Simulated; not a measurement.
KCl in the wurtzite structure (it has left that coordination), relaxed with r2SCAN, was run under altered settings. All numbers are computed, without spin polarisation but where a row says otherwise.

```
K Cl
1.0
     5.34380    0.00000    0.00000
    -2.67190    4.62787    0.00000
     0.00000    0.00000    6.23917
K Cl
2 2
Direct
  0.33333 0.66667 0.93750
  0.66667 0.33333 0.43750
  0.33333 0.66667 0.43750
  0.66667 0.33333 0.93750
```

The base run's other keys:
```yaml
kpoints:
  mp_grid: { grid: [6, 6, 4] }
hamiltonian:
  xc: pbe
scf:
  occupations: { method: fixed }
  n_extra_bands: 5
```

It takes 6 iterations with 3015 plane waves at 420 eV and 21 k points, and leaves a mean stress of +0.45 GPa. The gap over this mesh is 4.770 eV.

Outcomes, with energy and stress as changes against the base:
```tsv
setting	outcome	ΔF (meV/atom)	Δ mean stress (GPa)	gap on the mesh (eV)	iterations
kpoints.mp_grid.grid: [4, 4, 4]	converged	0.0	0.00	4.770	6
scf.n_extra_bands: 0	converged	0.0	0.00	4.770	6
crystal.symmetry.detect: false	converged	0.0	0.00	4.770	6
basis.ecutrho_ratio: 8	converged	0.0	0.00	4.770	6
scf.occupations: gaussian 0.05	converged	0.0	0.00	4.770	6
basis.ecutwfc: 300	converged, warned	+10.2	+0.01	4.770	6
basis.ecutwfc: 250	converged, warned	+94	+0.04	4.770	6
kpoints.mp_grid.grid: [5, 5, 5]	converged	0.0	0.00	4.770	6
scf.mixing.ndim: 2	converged	0.0	0.00	4.770	6
hamiltonian.xc: pw91	refused	–	–	–	–
hamiltonian.xc: pbesol	converged	–	-0.78	4.763	6
```
A dash marks a value that wasn't obtained or can't be compared. Stress is positive in compression.

- basis.ecutwfc: 300. 1835 plane waves in place of 3015. The free energy moves by +10.2 meV an atom, the mean stress by +0.01 GPa and the gap on the mesh by 0.000 eV (to 4.770). The basis is too small: these are errors of the cutoff. Warned: cutoff below recommended.
- basis.ecutwfc: 250. 1349 plane waves in place of 3015. The free energy moves by +94 meV an atom, the mean stress by +0.04 GPa and the gap on the mesh by 0.000 eV (to 4.770). The basis is too small: these are errors of the cutoff. Warned: cutoff below recommended.
- hamiltonian.xc: pw91. The program doesn't start. Error: YAML parse error: line 14 column 7: hamiltonian.xc: unknown variant `pw91`, expected one of […]
- hamiltonian.xc: pbesol. The mean stress moves by -0.78 GPa and the gap on the mesh by -0.008 eV (to 4.763). It's another functional on the same cell, so totals aren't comparable.

Within 1 meV an atom, 0.1 GPa and 0.005 eV of the base stay: kpoints.mp_grid.grid: [4, 4, 4]; scf.n_extra_bands: 0; crystal.symmetry.detect: false; basis.ecutrho_ratio: 8; scf.occupations: gaussian 0.05; kpoints.mp_grid.grid: [5, 5, 5]; scf.mixing.ndim: 2.

Run times: 11 of the runs behind this (inputs of 4 atoms) took 0.62 to 5.7 s of wall time each (median 1.1 s), on 4 threads (processor not recorded). For example: PBE single point, 1.1 s. Launch command: `dft run input.yaml --threads 4 --pin off --max-ram 3686MiB --backend cpu --events-out ev --progress --plain --runs-dir out`. The program was a development build.
